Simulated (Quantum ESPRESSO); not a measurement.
# LiTaO2 (P-3m1) in Quantum ESPRESSO: single point with PBEsol+U

Aim: the single point of LiTaO2 with PBEsol+U.

Everything below comes from runs of Quantum ESPRESSO 7.5. Logs are shortened: lines on timing, memory, paths and dates and some standing lists are left out, and cuts for length are marked.

## Step 1: The undisturbed crystal

It takes space group P-3m1 (No. 164, trigonal). The conventional cell has a = 2.854 Å, b = 2.854 Å, c = 5.573 Å, α = 90.00°, β = 90.00°, γ = 120.00°. Li (site symmetry -3m) has 6 O at 2.14 Å as nearest neighbours. Ta (site symmetry -3m) has 6 O at 2.18 Å as nearest neighbours. Around O (site symmetry 3m) lie 3 Li at 2.14 Å and 3 Ta at 2.18 Å.

The cell was built by a generator and needn't be a form met in nature.

## Step 2: Single point, PBEsol+U (atoms moved at random, drawn with an rms of 0.1 Å)

The input, pw.in:

```
&CONTROL
  calculation = 'scf'
  prefix = 'pwscf'
  outdir = './tmp'
  pseudo_dir = './pseudo'
  tprnfor = .true.
  tstress = .true.
  disk_io = 'low'
/
&SYSTEM
  ibrav = 0
  celldm(1) = 8
  nat = 4
  ntyp = 3
  ecutwfc = 84
  nbnd = 24
  occupations = 'smearing'
  smearing = 'fd'
  degauss = 0.00367493
/
&ELECTRONS
  conv_thr = 8d-10
  electron_maxstep = 120
  mixing_beta = 0.3
  mixing_ndim = 4
  diago_david_ndim = 3
/
ATOMIC_SPECIES
Li     6.9400 Li.upf
Ta   180.9479 Ta.upf
O     15.9990 O.upf
CELL_PARAMETERS alat
  0.6742542812665   0.0000000000000   0.0000000000000
 -0.3371271406332   0.5839206481941   0.0000000000000
  0.0000000000000   0.0000000000000   1.3164162886215
ATOMIC_POSITIONS crystal
Li    -0.0233150000   -0.0257440000    0.4835280000
Ta    -0.0253950000   -0.0196010000   -0.0044610000
O      0.6635840000    0.3146550000    0.2630750000
O      0.3340940000    0.6822260000    0.7380350000
K_POINTS automatic
9 9 4 0 0 0
HUBBARD {atomic}
U Ta-5d 8.0
```

The input, scf2.in:

```
&CONTROL
  calculation = 'scf'
  prefix = 'pwscf'
  outdir = './tmp'
  pseudo_dir = './pseudo'
  tprnfor = .true.
  tstress = .true.
  disk_io = 'low'
/
&SYSTEM
  ibrav = 0
  celldm(1) = 8
  nat = 4
  ntyp = 3
  ecutwfc = 84
  nbnd = 24
  occupations = 'smearing'
  smearing = 'fd'
  degauss = 0.00367493
/
&ELECTRONS
  conv_thr = 1d-11
  electron_maxstep = 120
  mixing_beta = 0.3
  mixing_ndim = 4
  diago_david_ndim = 3
  startingpot = 'file'
  startingwfc = 'file'
/
ATOMIC_SPECIES
Li     6.9400 Li.upf
Ta   180.9479 Ta.upf
O     15.9990 O.upf
CELL_PARAMETERS alat
  0.6742542812665   0.0000000000000   0.0000000000000
 -0.3371271406332   0.5839206481941   0.0000000000000
  0.0000000000000   0.0000000000000   1.3164162886215
ATOMIC_POSITIONS crystal
Li    -0.0233150000   -0.0257440000    0.4835280000
Ta    -0.0253950000   -0.0196010000   -0.0044610000
O      0.6635840000    0.3146550000    0.2630750000
O      0.3340940000    0.6822260000    0.7380350000
K_POINTS automatic
9 9 4 0 0 0
HUBBARD {atomic}
U Ta-5d 8.0
```

Potentials or basis: PseudoDojo 0.4.1 SR PBEsol standard.

Launch:

```sh
> OMP_NUM_THREADS=1 pw.x -in pw.in > pw.out
> OMP_NUM_THREADS=1 pw.x -in scf2.in > scf2.out
```

pw.out:

```text
This program is part of the open-source Quantum ESPRESSO suite
     for quantum simulation of materials; please cite
[... 6 lines left out ...]
     --------------------
     sticks:   dense  smooth     PW     G-vecs:    dense   smooth      PW
     Sum         673     673    199                27613    27613    4515

     Using Slab Decomposition

     bravais-lattice index     =            0
     lattice parameter (alat)  =       8.0000  a.u.
     unit-cell volume          =     265.3632 (a.u.)^3
     number of atoms/cell      =            4
     number of atomic types    =            3
     number of electrons       =        28.00
     number of Kohn-Sham states=           24
     kinetic-energy cutoff     =      84.0000  Ry
     charge density cutoff     =     336.0000  Ry
     scf convergence threshold =      8.0E-10
     mixing beta               =       0.3000
     number of iterations used =            4  plain     mixing
     Exchange-correlation= PBESOL
                           (   1   4  10   8   0   0   0)
     Hubbard projectors: atomic
     Hubbard parameters of DFT+U (Dudarev formulation) in eV:
     U(Ta-5d) =  8.0000

     Internal variables: lda_plus_u =T, lda_plus_u_kind = 0

     Internal variables: orbital_resolved =F, hub_pot_fix =F, apply_U = F

     celldm(1)=   8.000000  celldm(2)=   0.000000  celldm(3)=   0.000000
     celldm(4)=   0.000000  celldm(5)=   0.000000  celldm(6)=   0.000000

     crystal axes: (cart. coord. in units of alat)
               a(1) = (   0.674254   0.000000   0.000000 )
               a(2) = (  -0.337127   0.583921   0.000000 )
               a(3) = (   0.000000   0.000000   1.316416 )

     reciprocal axes: (cart. coord. in units 2 pi/alat)
               b(1) = (  1.483120  0.856281 -0.000000 )
               b(2) = (  0.000000  1.712561  0.000000 )
               b(3) = (  0.000000 -0.000000  0.759638 )

     PseudoPot. # 1 for Li read from file:
     Li.upf
     Pseudo is Norm-conserving, Zval =  3.0
     Generated using ONCVPSP code by D. R. Hamann
     Using radial grid of 1944 points,  4 beta functions with:
                l(1) =   0
                l(2) =   0
                l(3) =   1
                l(4) =   1

     PseudoPot. # 2 for Ta read from file:
     Ta.upf
     Pseudo is Norm-conserving + core correction, Zval = 13.0
     Generated using ONCVPSP code by D. R. Hamann
     Using radial grid of 1432 points,  8 beta functions with:
                l(1) =   0
                l(2) =   0
                l(3) =   1
                l(4) =   1
                l(5) =   2
                l(6) =   2
                l(7) =   3
                l(8) =   3

     PseudoPot. # 3 for O  read from file:
     O.upf
     Pseudo is Norm-conserving + core correction, Zval =  6.0
     Generated using ONCVPSP code by D. R. Hamann
     Using radial grid of  936 points,  5 beta functions with:
                l(1) =   0
                l(2) =   0
                l(3) =   1
                l(4) =   1
                l(5) =   2

     atomic species   valence    mass     pseudopotential
     Li                3.00     6.94000     Li( 1.00)
     Ta               13.00   180.94790     Ta( 1.00)
     O                 6.00    15.99900     O ( 1.00)

     No symmetry found

   Cartesian axes

     site n.     atom                  positions (alat units)
         1        Li     tau(   1) = (  -0.0070412  -0.0150325   0.6365241  )
         2        Ta     tau(   2) = (  -0.0105147  -0.0114454  -0.0058725  )
         3        O      tau(   3) = (   0.3413456   0.1837336   0.3463162  )
         4        O      tau(   4) = (  -0.0047326   0.3983658   0.9715613  )

     number of k points=   163  Fermi-Dirac smearing, width (Ry)=  0.0037

     Number of k-points >= 100: set verbosity='high' to print them.

     Dense  grid:    27613 G-vectors     FFT dimensions: (  32,  32,  64)

     Initial potential from superposition of free atoms

     starting charge      27.9944, renormalised to      28.0000

     STARTING HUBBARD OCCUPATIONS:

     =================== HUBBARD OCCUPATIONS ===================
     ------------------------ ATOM    2 ------------------------
     Tr[ns(  2)] =   3.00000
     eigenvalues:
       0.300  0.300  0.300  0.300  0.300
     eigenvectors (columns):
       1.000  0.000  0.000  0.000  0.000
       0.000  1.000  0.000  0.000  0.000
       0.000  0.000  1.000  0.000  0.000
       0.000  0.000  0.000  1.000  0.000
       0.000  0.000  0.000  0.000  1.000
     occupation matrix ns (before diag.):
       0.300  0.000  0.000  0.000  0.000
       0.000  0.300  0.000  0.000  0.000
       0.000  0.000  0.300  0.000  0.000
       0.000  0.000  0.000  0.300  0.000
       0.000  0.000  0.000  0.000  0.300

     Number of occupied Hubbard levels =    3.0000

     Atomic wfc used for Hubbard projectors are NOT orthogonalized

     Starting wfcs are   20 randomized atomic wfcs +    4 random wfcs

     Self-consistent Calculation

     iteration #  1     ecut=    84.00 Ry     beta= 0.30
     Davidson diagonalization with overlap
     ethr =  1.00E-02,  avg # of iterations =  4.4

     =================== HUBBARD OCCUPATIONS ===================
     ------------------------ ATOM    2 ------------------------
     Tr[ns(  2)] =   4.59095
     eigenvalues:
       0.365  0.386  0.490  0.525  0.530
     eigenvectors (columns):
       0.051 -0.029  0.989 -0.113 -0.076
       0.153  0.960  0.028 -0.079  0.221
       0.949 -0.153 -0.087 -0.251 -0.072
      -0.267  0.038 -0.112 -0.911 -0.292
      -0.043 -0.231  0.033 -0.298  0.925
     occupation matrix ns (before diag.):
       0.490  0.002 -0.005  0.006 -0.002
       0.002  0.393 -0.003  0.001  0.033
      -0.005 -0.003  0.377  0.041  0.001
       0.006  0.001  0.041  0.513 -0.002
      -0.002  0.033  0.001 -0.002  0.522

     Number of occupied Hubbard levels =    4.5910

     total energy              =    -209.67972252 Ry
     estimated scf accuracy    <       1.14596012 Ry

     iteration #  2     ecut=    84.00 Ry     beta= 0.30
     Davidson diagonalization with overlap
     ethr =  4.09E-03,  avg # of iterations =  2.0

     total energy              =    -209.97950565 Ry
     estimated scf accuracy    <       0.19585390 Ry

     iteration #  3     ecut=    84.00 Ry     beta= 0.30
     Davidson diagonalization with overlap
     ethr =  6.99E-04,  avg # of iterations =  1.5

     total energy              =    -210.01049967 Ry
     estimated scf accuracy    <       0.02734548 Ry

     iteration #  4     ecut=    84.00 Ry     beta= 0.30
     Davidson diagonalization with overlap
     ethr =  9.77E-05,  avg # of iterations =  1.5

     total energy              =    -210.01574623 Ry
     estimated scf accuracy    <       0.01067208 Ry

     iteration #  5     ecut=    84.00 Ry     beta= 0.30
     Davidson diagonalization with overlap
     ethr =  3.81E-05,  avg # of iterations =  2.0

     total energy              =    -210.01694110 Ry
     estimated scf accuracy    <       0.00068550 Ry

     iteration #  6     ecut=    84.00 Ry     beta= 0.30
     Davidson diagonalization with overlap
     ethr =  2.45E-06,  avg # of iterations =  3.1

     total energy              =    -210.01705048 Ry
     estimated scf accuracy    <       0.00018090 Ry

     iteration #  7     ecut=    84.00 Ry     beta= 0.30
     Davidson diagonalization with overlap
     ethr =  6.46E-07,  avg # of iterations =  1.1

     total energy              =    -210.01708897 Ry
     estimated scf accuracy    <       0.00004440 Ry

     iteration #  8     ecut=    84.00 Ry     beta= 0.30
     Davidson diagonalization with overlap
     ethr =  1.59E-07,  avg # of iterations =  1.0

     total energy              =    -210.01710641 Ry
     estimated scf accuracy    <       0.00001935 Ry

     iteration #  9     ecut=    84.00 Ry     beta= 0.30
     Davidson diagonalization with overlap
     ethr =  6.91E-08,  avg # of iterations =  1.0

     total energy              =    -210.01711730 Ry
     estimated scf accuracy    <       0.00000840 Ry

     iteration # 10     ecut=    84.00 Ry     beta= 0.30
     Davidson diagonalization with overlap
     ethr =  3.00E-08,  avg # of iterations =  1.0

     total energy              =    -210.01712232 Ry
     estimated scf accuracy    <       0.00000387 Ry

     iteration # 11     ecut=    84.00 Ry     beta= 0.30
     Davidson diagonalization with overlap
     ethr =  1.38E-08,  avg # of iterations =  1.0

     total energy              =    -210.01712431 Ry
     estimated scf accuracy    <       0.00000142 Ry

     iteration # 12     ecut=    84.00 Ry     beta= 0.30
     Davidson diagonalization with overlap
     ethr =  5.08E-09,  avg # of iterations =  1.0

     total energy              =    -210.01712539 Ry
     estimated scf accuracy    <       0.00000036 Ry

     iteration # 13     ecut=    84.00 Ry     beta= 0.30
     Davidson diagonalization with overlap
     ethr =  1.28E-09,  avg # of iterations =  1.0

     total energy              =    -210.01712556 Ry
     estimated scf accuracy    <       0.00000011 Ry

     iteration # 14     ecut=    84.00 Ry     beta= 0.30
     Davidson diagonalization with overlap
     ethr =  3.85E-10,  avg # of iterations =  1.0

     total energy              =    -210.01712561 Ry
     estimated scf accuracy    <       0.00000005 Ry

     iteration # 15     ecut=    84.00 Ry     beta= 0.30
     Davidson diagonalization with overlap
     ethr =  1.84E-10,  avg # of iterations =  1.0

     total energy              =    -210.01712563 Ry
     estimated scf accuracy    <       0.00000003 Ry

     iteration # 16     ecut=    84.00 Ry     beta= 0.30
     Davidson diagonalization with overlap
     ethr =  9.87E-11,  avg # of iterations =  1.0

     total energy              =    -210.01712564 Ry
     estimated scf accuracy    <       0.00000001 Ry

     iteration # 17     ecut=    84.00 Ry     beta= 0.30
     Davidson diagonalization with overlap
     ethr =  4.07E-11,  avg # of iterations =  1.0

     total energy              =    -210.01712565 Ry
     estimated scf accuracy    <          7.5E-09 Ry

     iteration # 18     ecut=    84.00 Ry     beta= 0.30
     Davidson diagonalization with overlap
     ethr =  2.68E-11,  avg # of iterations =  1.0

     total energy              =    -210.01712565 Ry
     estimated scf accuracy    <          6.0E-09 Ry

     iteration # 19     ecut=    84.00 Ry     beta= 0.30
     Davidson diagonalization with overlap
     ethr =  2.13E-11,  avg # of iterations =  1.0

     total energy              =    -210.01712566 Ry
     estimated scf accuracy    <          3.9E-09 Ry

     iteration # 20     ecut=    84.00 Ry     beta= 0.30
     Davidson diagonalization with overlap
     ethr =  1.38E-11,  avg # of iterations =  1.0

     total energy              =    -210.01712567 Ry
     estimated scf accuracy    <          2.1E-09 Ry

     iteration # 21     ecut=    84.00 Ry     beta= 0.30
     Davidson diagonalization with overlap
     ethr =  7.52E-12,  avg # of iterations =  1.0

     total energy              =    -210.01712567 Ry
     estimated scf accuracy    <          1.1E-09 Ry

     iteration # 22     ecut=    84.00 Ry     beta= 0.30
     Davidson diagonalization with overlap
     ethr =  3.95E-12,  avg # of iterations =  1.0

     End of self-consistent calculation

     =================== HUBBARD OCCUPATIONS ===================
     ------------------------ ATOM    2 ------------------------
     Tr[ns(  2)] =   5.76025
     eigenvalues:
       0.489  0.511  0.613  0.628  0.639
     eigenvectors (columns):
      -0.012  0.007  0.404  0.341  0.849
      -0.165 -0.965 -0.029  0.195 -0.059
      -0.955  0.164 -0.228 -0.001  0.094
       0.243 -0.040 -0.874  0.001  0.419
       0.038  0.202 -0.143  0.920 -0.303
     occupation matrix ns (before diag.):
       0.633  0.000  0.001  0.010 -0.002
       0.000  0.516 -0.004  0.000  0.024
       0.001 -0.004  0.497  0.030  0.000
       0.010  0.000  0.030  0.610 -0.004
      -0.002  0.024  0.000 -0.004  0.624

     Number of occupied Hubbard levels =    5.7602

     Number of k-points >= 100: set verbosity='high' to print the bands.

     the Fermi energy is    12.4655 ev

!    total energy              =    -210.01712567 Ry
     estimated scf accuracy    <          7.1E-10 Ry
     smearing contrib. (-TS)   =      -0.00035113 Ry
     internal energy E=F+TS    =    -210.01677455 Ry

     The total energy is F=E-TS. E is the sum of the following terms:
     one-electron contribution =     -53.45456129 Ry
     hartree contribution      =      40.41536057 Ry
     xc contribution           =     -49.27474720 Ry
     ewald contribution        =    -148.40917856 Ry
     Hubbard energy            =       0.70635194 Ry

     convergence has been achieved in  22 iterations

     Forces acting on atoms (cartesian axes, Ry/au):

     atom    1 type  1   force =     0.00195303    0.00124617    0.01274224
     atom    2 type  2   force =     0.01345132    0.01468510    0.00829372
     atom    3 type  3   force =    -0.01112530    0.00045227   -0.05995914
     atom    4 type  3   force =    -0.00427904   -0.01638355    0.03892318

     Total force =     0.078447     Total SCF correction =     0.000008

     Computing stress (Cartesian axis) and pressure

          total   stress  (Ry/bohr**3)                   (kbar)     P=     -147.36
  -0.00092168  -0.00001638  -0.00003808         -135.58       -2.41       -5.60
  -0.00001638  -0.00105533   0.00014005           -2.41     -155.24       20.60
  -0.00003808   0.00014005  -0.00102819           -5.60       20.60     -151.25

=------------------------------------------------------------------------------=
   JOB DONE.
=------------------------------------------------------------------------------=
```

It took 15 min on 1 thread of Intel Xeon at 2.50GHz (Skylake/Cascade Lake), shared host; peak memory 0.32 GiB.

What came out:

| Item | Value |
| --- | --- |
| Free energy | -2857.4286 eV |
| Pressure | -14.7 GPa |
| Largest force | 1.568 eV/Å |
| Band gap on the k mesh | none (metal or under the smearing width) |

Forces on the atoms (eV/Å):
```
Li   0.050  0.032  0.328
Ta   0.346  0.378  0.213
O   -0.286  0.012 -1.542
O   -0.110 -0.421  1.001
```

Stress tensor (GPa, compression positive):
```
-13.56  -0.24  -0.56
 -0.24 -15.52   2.06
 -0.56   2.06 -15.13
```

Eigenvalues of the final occupation matrices:
| site | spin | trace | eigenvalues |
| --- | --- | --- | --- |
| Ta 2 5d | each | 2.88 | 0.49 0.51 0.61 0.63 0.64 |

Caveat: U without spin polarisation on a metal has little footing. Spin-orbit coupling is left out, which matters for the levels of Ta.
